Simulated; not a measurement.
# linear C chain: one chain at several levels of theory

Aim: how far do the period, the moment and the conductance of the linear C chain depend on the functional, the datasets and spin-orbit coupling, and at what cost?

Calculated with an electronic-structure code; DFT PBE, plane waves, PAW; relaxation of a chain's period, in the first sound run; inputs show where later runs differ.

## 1. Starting point

The cell holds 1 atom: 1 C. Its edges and angles: a = 7.500 Å, b = 7.500 Å, c = 1.414 Å, α = 90.0°, β = 90.0°, γ = 90.0°. Vacuum lies along a and b. The structure's axis is c.

## 2. The relaxed wire, level PBE, cutoff 420 eV

Band widths follow the bond lengths, so the chain is relaxed first. The atoms and the third cell vector are free; the box across stays fixed as vacuum. Moments are seeded so that a magnetic state can form if it lies lower. A Fermi-Dirac smearing is set since the result may be a metal. The pressure printed is a third of the stress's trace over the whole box, vacuum included; only the stress along the axis is relaxed.

Input file input.yaml:

```yaml
crystal:
  lattice:
    - [7.5, 0.0, 0.0]
    - [0.0, 7.5, 0.0]
    - [0.0, 0.0, 1.4136]
  atoms:
    - { symbol: C, position: [0.5, 0.5, 0.0], spin: 0.3 }
magnetization:
  spin_polarized: true
kpoints:
  mp_grid: { grid: [1, 1, 57] }
scf:
  occupations: { method: fermi_dirac, width: 0.05 }
hamiltonian:
  xc: pbe
relax:
  cell: { fix: [a, b, alpha, beta, gamma] }
  max_steps: 60
```

Launch:

```sh
> dft run input.yaml --threads 4 --pin off --max-ram 8192MiB --backend cpu --events-out ev --progress --plain --runs-dir out
```

Numbers of over 12 decimals in the logs are rounded to 6 here.

Output:

```text
Engine: dft, aarch64-unknown-linux-gnu
Pseudopotentials: kind: paw
Pseudopotential: C, paw, valence charge 4, recommended cutoff 420 eV (normal), C.paw
Functional definition: PBE
  parameter kappa = 0.804
  parameter beta = 0.066725
  exchange = pbe_x(kappa = kappa, mu = beta*pi^2/3)
  correlation = pbe_c(beta = beta)
Crystal: 1 atoms, lattice volume = 79.515 Å³
Basis set: ecut = 420 eV, 1581 PW (Γ), exchange–correlation on 108×108×20 points (8 copies of the dense FFT grid, shifted against one another)
Bands: 7, of which v1, the nominal top of the filled ones, is band 2 counted from 1 (1 counted from 0)
Symmetry: 16 space group operations
Space group: P4/mmm (ITA 123), of the structure as read, at distance tolerance 4.3e-5 Å
Magnetic group: BNS 123.339 (UNI 999), of the structure as read, at distance tolerance 4.3e-5 Å
k-points: 29 of 57
Non-local potential: C, projectors of the file, l = 0: 2, l = 1: 2, l = 2: 1
PAW form: soft (Blöchl's): semilocal exchange-correlation on the pseudo side does not see the compensation charge
PAW one-centre angular grid: C, 110 points (default); XC on 64 Gauss nodes
Initial density: superposition of atomic densities (neutral atoms: chi_scale 0, normalization atom)
Starting moments: Σ|m| = 0.3 μB on 1 of 1 site
Initial wavefunctions: pseudopotential atomic-orbital guess
Functional: x = pbe(κ = 0.804, μ = 0.219515), c = pbe(β = 0.066725)
SCF iter   1: F=—  HF=-249.711465 eV  |F-HF|=—  |Δ(HF+E_count)|=         —  Δρ=2.01e-2 (↑1.34e-2 ↓2.01e-2)  dr2=7.48e-1  dr2_m=2.95e-2  M=0.041 μB ∫|m|=0.043 μB  β_m=0.30  ethr=3.10e-3  ⟨swp⟩=6.2  Hψ=3228  notcnv=0
preconditioner: auto → none  [insulator: Δε(μ)=0.434 eV  Ē_g=16.226 eV  σ=0.050 eV  W_gap=0.55  n_scr=8 (ndim 8)  ℏωp=7.2 eV  f_vac=0.680  D(μ)=0.41/eV (n_scr^D=4)  ε∞_Penn≈1.2]
SCF iter   2: F=—  HF=-249.503551 eV  |F-HF|=—  |Δ(HF+E_count)|=   2.08e-1  Δρ=1.22e-2 (↑8.33e-3 ↓1.22e-2)  dr2=2.18e-1  dr2_m=1.57e-2  M=0.036 μB ∫|m|=0.037 μB  β_m=0.30  ethr=3.10e-3  ⟨swp⟩=2.9  Hψ=1193  notcnv=0  defer=30
SCF iter   3: F=—  HF=-249.434977 eV  |F-HF|=—  |Δ(HF+E_count)|=   6.86e-2  Δρ=4.55e-3 (↑4.55e-3 ↓3.76e-3)  dr2=8.30e-3  dr2_m=7.98e-3  M=0.034 μB ∫|m|=0.035 μB  β_m=0.30  ethr=3.10e-3  ⟨swp⟩=2.1  Hψ=727  notcnv=0  defer=30
SCF iter   4: F=—  HF=-249.438199 eV  |F-HF|=—  |Δ(HF+E_count)|=   3.22e-3  Δρ=2.61e-3 (↑2.15e-3 ↓2.61e-3)  dr2=5.02e-4  dr2_m=4.05e-3  M=0.032 μB ∫|m|=0.033 μB  β_m=0.30  ethr=2.07e-4  ⟨swp⟩=2.7  Hψ=694  notcnv=0  defer=43
SCF iter   5: F=—  HF=-249.439758 eV  |F-HF|=—  |Δ(HF+E_count)|=   1.56e-3  Δρ=1.74e-3 (↑1.74e-3 ↓1.72e-3)  dr2=5.59e-6  dr2_m=2.18e-3  M=0.030 μB ∫|m|=0.030 μB  β_m=0.30  ethr=1.26e-5  ⟨swp⟩=2.6  Hψ=577  notcnv=0  defer=43
SCF iter   6: F=—  HF=-249.440697 eV  |F-HF|=—  |Δ(HF+E_count)|=   9.39e-4  Δρ=1.31e-3 (↑1.29e-3 ↓1.31e-3)  dr2=6.82e-7  dr2_m=1.23e-3  M=0.027 μB ∫|m|=0.027 μB  β_m=0.30  ethr=1.40e-7  ⟨swp⟩=2.2  Hψ=710  notcnv=0  defer=42
SCF iter   7: F=—  HF=-249.441223 eV  |F-HF|=—  |Δ(HF+E_count)|=   5.27e-4  Δρ=9.98e-4 (↑9.98e-4 ↓9.97e-4)  dr2=1.62e-9  dr2_m=7.25e-4  M=0.023 μB ∫|m|=0.023 μB  β_m=0.30  ethr=1.70e-8  ⟨swp⟩=2.2  Hψ=511  notcnv=0  defer=42
Mixer restart at iter 7: flushing history
spin-set hold released at iteration 7 (site moments contracting): the magnetisation degrees of freedom join the quasi-Newton model from the next iteration; the mixer history was flushed
SCF iter   8: F=—  HF=-249.441537 eV  |F-HF|=—  |Δ(HF+E_count)|=   3.14e-4  Δρ=7.80e-4 (↑7.80e-4 ↓7.80e-4)  dr2=9.77e-10  dr2_m=4.44e-4  M=0.020 μB ∫|m|=0.020 μB  β_m=0.60  ethr=4.06e-11  ⟨swp⟩=3.6  Hψ=679  notcnv=0  defer=42
SCF iter   9: F=—  HF=-249.442087 eV  |F-HF|=—  |Δ(HF+E_count)|=   5.49e-4  Δρ=1.73e-4 (↑1.73e-4 ↓1.73e-4)  dr2=1.52e-10  dr2_m=2.18e-5  M=0.006 μB ∫|m|=0.006 μB  β_m=0.82  ethr=2.44e-11  ⟨swp⟩=4.2  Hψ=749  notcnv=0  defer=42
SCF iter  10: F=—  HF=-249.442121 eV  |F-HF|=—  |Δ(HF+E_count)|=   3.42e-5  Δρ=3.46e-5 (↑3.45e-5 ↓3.46e-5)  dr2=1.79e-10  dr2_m=8.69e-7  M=0.001 μB ∫|m|=0.001 μB  β_m=0.91  ethr=3.80e-12  ⟨swp⟩=4.6  Hψ=781  notcnv=0  defer=42
SCF iter  11: F=—  HF=-249.442122 eV  |F-HF|=—  |Δ(HF+E_count)|=   1.49e-6  Δρ=3.13e-6 (↑3.13e-6 ↓2.80e-6)  dr2=1.87e-10  dr2_m=6.39e-9  M=-0.000 μB ∫|m|=0.000 μB  β_m=0.96  ethr=3.80e-12  ⟨swp⟩=4.6  Hψ=972  notcnv=0
SCF iter  12: F=—  HF=-249.442122 eV  |F-HF|=—  |Δ(HF+E_count)|=   8.73e-9  Δρ=4.54e-7 (↑4.54e-7 ↓2.68e-7)  dr2=1.49e-10  dr2_m=7.64e-11  M=0.000 μB ∫|m|=0.000 μB  β_m=0.79  ethr=3.80e-12  ⟨swp⟩=3.0  Hψ=799  notcnv=0
SCF iter  13: F=—  HF=-249.442122 eV  |F-HF|=—  |Δ(HF+E_count)|=  5.48e-11  Δρ=1.67e-7 (↑1.63e-7 ↓1.67e-7)  dr2=2.23e-14  dr2_m=1.99e-11  M=0.000 μB ∫|m|=0.000 μB  β_m=0.82  ethr=3.72e-12  ⟨swp⟩=2.0  Hψ=681  notcnv=0
SCF iter  14: F=-249.442122 eV  HF=-249.442122 eV  |F-HF|=1.14e-13  |Δ(HF+E_count)|=  4.10e-11  Δρ=1.78e-8 (↑1.78e-8 ↓1.70e-8)  dr2=6.87e-15  dr2_m=2.18e-13  M=0.000 μB ∫|m|=0.000 μB  ethr=1.00e-12  ⟨swp⟩=2.0  Hψ=677  notcnv=0
WARN: the starting moments were not kept: the SCF closed with an absolute magnetisation of 7.0e-7 μB, where they sum to 0.3 μB in size (1 site). That is at most 0.1 of that sum. Measured as dr2_m measures the in/out step, that magnetisation stands 2.4e-13 eV from none, at or under the dr2_threshold of 1.0e-7 eV: it is no larger than a step whose dr2_m would equal this threshold. The system may hold no moment; this SC [...]
SCF 1 converged in 14 iterations: F = -249.442122 eV  dr2 = 6.87e-15
  greatest PAW one-centre occupation: 0.628 electrons in one spin orbital (limit 2), on the C atom at site 0 (counted from 0), in its partial waves of l = 0
relax step   1: F+E_penalty+E_count = -249.44212248 eV  Δ(F+E_penalty+E_count) = +0.000e0 eV  max|allowed force component| = 0.000e0 eV/Å  Δτ_max = 0.0000 Å  P = -6.616 GPa  Ω = 79.515 Å³  fix = [a, b, alpha, beta, gamma]  reactions: a +0.018, b +0.018 GPa  (14 SCF iters, dr2 threshold 1.00e-7 eV, accepted)
Crystal: 1 atoms, lattice volume = 75.639 Å³
Basis set: ecut = 420 eV, 1501 PW (Γ), exchange–correlation on 108×108×20 points (8 copies of the dense FFT grid, shifted against one another)
Initial density: handed on by an earlier stage of this run
Starting moments: Σ|m| = 0.3 μB on 1 of 1 site; this step starts from the density that it was given
Initial wavefunctions: those handed on with the density
iter 1 solved again at ethr=1.73e-3 eV; its pass at ethr=3.10e-3 eV (dr2=6.93e-2 eV) is discarded
[...]
SCF iter   6: F=-249.958714 eV  HF=-249.958714 eV  |F-HF|=1.22e-8  |Δ(HF+E_count)|=   4.55e-7  Δρ=4.52e-6 (↑4.50e-6 ↓4.52e-6)  dr2=1.76e-9  dr2_m=1.19e-8  M=0.000 μB ∫|m|=0.000 μB  β_m=0.96  ethr=2.14e-10  ⟨swp⟩=4.3  Hψ=956  notcnv=0
iter 7 did not close the SCF: its close was put off for a magnetic moment that had not settled (scf_convergence_deferred on its scf_iter line)
SCF iter   7: F=-249.958714 eV  HF=-249.958714 eV  |F-HF|=1.73e-11  |Δ(HF+E_count)|=   2.41e-8  Δρ=3.48e-7 (↑3.48e-7 ↓3.05e-7)  dr2=7.00e-11  dr2_m=3.65e-11  M=0.000 μB ∫|m|=0.000 μB  β_m=0.93  ethr=4.40e-11  ⟨swp⟩=1.5  Hψ=1160  notcnv=0
SCF iter   8: F=-249.958714 eV  HF=-249.958714 eV  |F-HF|=5.12e-13  |Δ(HF+E_count)|=  5.72e-11  Δρ=3.46e-8 (↑3.46e-8 ↓2.84e-8)  dr2=3.75e-13  dr2_m=4.71e-13  M=0.000 μB ∫|m|=0.000 μB  ethr=1.75e-12  ⟨swp⟩=1.0  Hψ=1104  notcnv=0
the starting moments were not kept: the SCF closed with an absolute magnetisation of 4.9e-7 μB, where they sum to 0.3 μB in size (1 site). That is at most 0.1 of that sum. Measured as dr2_m measures the in/out step, that magnetisation stands 1.4e-13 eV from none, at or under the dr2_threshold of 1.0e-7 eV: it is no larger than a step whose dr2_m would equal this threshold.
SCF 3 converged in 8 iterations: F = -249.958714 eV  dr2 = 3.75e-13
  greatest PAW one-centre occupation: 0.697 electrons in one spin orbital (limit 2), on the C atom at site 0 (counted from 0), in its partial waves of l = 0
relax step   3: F+E_penalty+E_count = -249.95871386 eV  Δ(F+E_penalty+E_count) = -1.302e-1 eV  max|allowed force component| = 0.000e0 eV/Å  Δτ_max = 0.0000 Å  P = +0.530 GPa  Ω = 71.762 Å³  energy of the carried Pulay correction = +2.330e-3 eV  fix = [a, b, alpha, beta, gamma]  reactions: a +0.033, b +0.033 GPa  (8 SCF iters, dr2 threshold 1.00e-7 eV, accepted)
[...]
relax step   4: F+E_penalty+E_count = -249.96041454 eV  Δ(F+E_penalty+E_count) = -1.701e-3 eV  max|allowed force component| = 0.000e0 eV/Å  Δτ_max = 0.0000 Å  P = +0.009 GPa  Ω = 72.160 Å³  energy of the carried Pulay correction = +2.201e-3 eV  fix = [a, b, alpha, beta, gamma]  reactions: a +0.033, b +0.033 GPa  (7 SCF iters, dr2 threshold 1.00e-7 eV, accepted)
[...]
relax step   5: F+E_penalty+E_count = -249.95914738 eV  Δ(F+E_penalty+E_count) = +1.267e-3 eV  max|allowed force component| = 0.000e0 eV/Å  Δτ_max = 0.0000 Å  P = -0.015 GPa  Ω = 72.160 Å³  fix = [a, b, alpha, beta, gamma]  reactions: a +0.013, b +0.013 GPa  stress off target by 7.21e-2 GPa on what of the cell is left free  SCF on the basis re-selected at this cell (its energy is not comparable with the rows above)  (5 SCF iters)
[...]
relax step   6: F+E_penalty+E_count = -249.95915804 eV  Δ(F+E_penalty+E_count) = -1.065e-5 eV  max|allowed force component| = 0.000e0 eV/Å  Δτ_max = 0.0000 Å  P = +0.008 GPa  Ω = 72.141 Å³  energy of the carried Pulay correction = +6.447e-6 eV  fix = [a, b, alpha, beta, gamma]  reactions: a +0.013, b +0.013 GPa  (6 SCF iters, dr2 threshold 1.30e-8 eV, accepted)
iter 1 solved again at ethr=7.34e-8 eV; its pass at ethr=3.10e-3 eV (dr2=2.94e-6 eV) is discarded
SCF iter   1: F=—  HF=-249.959146 eV  |F-HF|=—  |Δ(HF+E_count)|=         —  Δρ=7.31e-7 (↑7.31e-7 ↓7.31e-7)  dr2=1.34e-10  dr2_m=2.74e-13  M=0.000 μB ∫|m|=0.000 μB  β_m=0.30  ethr=7.34e-8  ⟨swp⟩=3.3  Hψ=4434  notcnv=0
eigensolver tolerance schedule: the retry pair's looser diagonalisation over-reported the residual by 21861.63 of it (diagonalisation noise at 1.07 of the residual, at the tolerance the schedule requests for it); recorded, not acted on — ethr = c·dr2/N_el stays at c = 1.0e-1
preconditioner: auto → none  [insulator: Δε(μ)=0.742 eV  Ē_g=19.161 eV  σ=0.050 eV  W_gap=0.75  n_scr=12 (ndim 8)  ℏωp=8.7 eV  f_vac=0.734  D(μ)=0.53/eV (n_scr^D=4)  ε∞_Penn≈1.2]
SCF iter   2: F=—  HF=-249.959146 eV  |F-HF|=—  |Δ(HF+E_count)|=   2.72e-8  Δρ=4.96e-7 (↑4.95e-7 ↓4.96e-7)  dr2=6.30e-11  dr2_m=9.57e-14  M=0.000 μB ∫|m|=0.000 μB  β_m=0.58  ethr=3.36e-12  ⟨swp⟩=3.1  Hψ=625  notcnv=0
SCF iter   3: F=—  HF=-249.959146 eV  |F-HF|=—  |Δ(HF+E_count)|=  2.38e-10  Δρ=1.14e-7 (↑1.07e-7 ↓1.14e-7)  dr2=1.54e-11  dr2_m=5.39e-14  M=0.000 μB ∫|m|=0.000 μB  β_m=0.49  ethr=1.58e-12  ⟨swp⟩=2.3  Hψ=522  notcnv=0
SCF iter   4: F=-249.959146 eV  HF=-249.959146 eV  |F-HF|=1.82e-12  |Δ(HF+E_count)|=  3.33e-12  Δρ=4.51e-8 (↑3.69e-8 ↓4.51e-8)  dr2=3.86e-12  dr2_m=3.41e-14  M=0.000 μB ∫|m|=0.000 μB  ethr=1.00e-12  ⟨swp⟩=4.8  Hψ=1007  notcnv=0
the starting moments were not kept: the SCF closed with an absolute magnetisation of 1.8e-7 μB, where they sum to 0.3 μB in size (1 site). That is at most 0.1 of that sum. Measured as dr2_m measures the in/out step, that magnetisation stands 2.2e-14 eV from none, at or under the dr2_threshold of 1.0e-11 eV: it is no larger than a step whose dr2_m would equal this threshold.
SCF 7 converged in 4 iterations: F = -249.959146 eV  dr2 = 3.86e-12
relax step   7: F+E_penalty+E_count = -249.95914607 eV  Δ(F+E_penalty+E_count) = +1.196e-5 eV  max|allowed force component| = 0.000e0 eV/Å  Δτ_max = 0.0000 Å  P = +0.008 GPa  Ω = 72.141 Å³  fix = [a, b, alpha, beta, gamma]  reactions: a +0.013, b +0.013 GPa  stress off target by 1.21e-3 GPa on what of the cell is left free  SCF on the basis re-selected at this cell (its energy is not comparable with the rows above)  (4 SCF iters)
basis re-selected at this cell: Δ(F+E_penalty+E_count) = +1.196e-5 eV, ΔP = +0.000 GPa vs the last step (what re-selecting the basis moved, of the pressure what is left beyond the Pulay correction that the steps carried, after the strain that the cell walked since its last selection, with what the two solves' SCF thresholds leave and, on support functions, any second-order correction that the steps lacked; it is no measure of the basis error at this ecutwfc). This SCF's stress stands 1.21e-3 GPa from its target on what of the cell is left free (relax.cell.stress_tol is 5.00e-2 GPa) and its largest allowed force component is 0.00e0 eV/Å (relax.f_tol is 1.00e-2 eV/Å): [rest of the remark cut]
SCF converged after 4 iterations
Magnetization: 0.0000 μB (2.0000 up, 2.0000 down)
Absolute magnetization: 0.0000 μB (∫|ρ↑−ρ↓|, with the PAW one-centre terms)
Spin contamination: 0.0000 ħ² per cell (⟨S²⟩ above its minimum at these occupations)
Per-site moments (μB) at R_I (Å): [(6.321165474888179e-8, 0.529038)]
Free energy (F): -249.959146 eV
Harris-Foulkes:  -249.959146 eV  (|F-HF|=1.82e-12)
Internal energy: -249.955200 eV  (E = F + TS)
E sigma→0 (E₀):  -249.957173 eV
Entropy (-TS):   -0.003946 eV (-3.946 meV/atom)
Fermi energy:    -3.929300 eV
--- Per-component energies (eV) ---
  E_band       = -48.247190
  E_kinetic    = 88.451185
  E_local      = -462.316646  (includes V_loc(G=0)·N_el)
  E_nonlocal   = 27.911891
  E_hartree    = 181.071619
  E_xc         = -46.660843
  E_vxc        = -57.552397  (∫ρ·V_xc dr)
  E_paw        = -99.421736  (= ΣΔE_a)
  E_vpaw       = -6.884434  (= ΣTr[D̂ρ^β])
  E_aug_tail   = 0.000008  (compensation charges beyond the density's cutoff)
  E_ewald      = 61.009323
  E_smearing   = -0.003946  (= −TS)
  E_closure    = 0.000000  (closes the sum)
  Σ components = -249.959146   (vs F -249.959146, Δ=0.00e0)
--- Forces (eV/Å), atoms counted from 1 ---
  atom   1  C      0.00000000    -0.00000000     0.00000000
  max |Σ_I F_I| component: 1.10e-29 eV/Å
--- Stress (GPa, compression-positive) ---
        0.013066       0.000000       0.000000
        0.000000       0.013066       0.000000
        0.000000       0.000000      -0.001206
  P = ⅓ Tr σ = 0.0083 GPa (0.083 kbar)
--- Relaxed structure (5 steps of the walk, 5 accepted, 2 SCFs on fresh bases) ---
  F+E_penalty+E_count = -249.95914607 eV   max|allowed force component| = 0.000e0 eV/Å   (the final SCF, on the basis selected at the relaxed cell)
  cell:  # Å, volume = 72.1415 Å³
    - [7.5, 0.0, 0.0]
    - [0.0, 7.5, 0.0]
    - [0.0, 0.0, 1.282516]
  atoms:
    - { symbol: C, position: [0.5, 0.5, 0.0] }
```

Elapsed: 5.7 s, on 4 threads of Arm Neoverse V1, shared host; peak memory 0.31 GiB; 19 s of CPU time.

Relaxation path:

```tsv
step	energy less that of the first step (eV)	largest force component (eV/Å)	pressure (GPa)	volume (Å³)
1	0.0000	0.0000	-6.62	79.52
2	-0.3864	0.0000	-3.76	75.64
3	-0.5166	0.0000	0.53	71.76
4	-0.5183	0.0000	0.01	72.16
5*	-0.5170	0.0000	-0.02	72.16
6	-0.5170	0.0000	0.01	72.14
7*	-0.5170	0.0000	0.01	72.14
```

Relaxation steps marked * repeat the geometry before them on a plane-wave basis chosen anew for their cell, so energy and pressure can jump there.

```tsv
cell as run	before	after	change
c (Å)	1.414	1.283	-9.3 %
```

The relaxed structure:

```xyz
1
Lattice="7.5000 0.0000 0.0000 0.0000 7.5000 0.0000 0.0000 0.0000 1.2825" Properties=species:S:1:pos:R:3
C     3.7500    3.7500    0.0000
```

This step gave:

```
energy at zero smearing    : -249.9572 eV
cell length along the wire : 1.283 Å
```

The cell's length comes to 1.283 Å with no moment.

[end of part 1 of 3]

[Logs are printed without paths, hosts, clocks, repeated set-up lines and the standing remarks that a program may print on its own settings, such as how far it seeks lower states.]

[Hosts, paths, dates, database ids (printed as entryN), source tags and the programs' standing remarks are cut or masked in the printed files.]
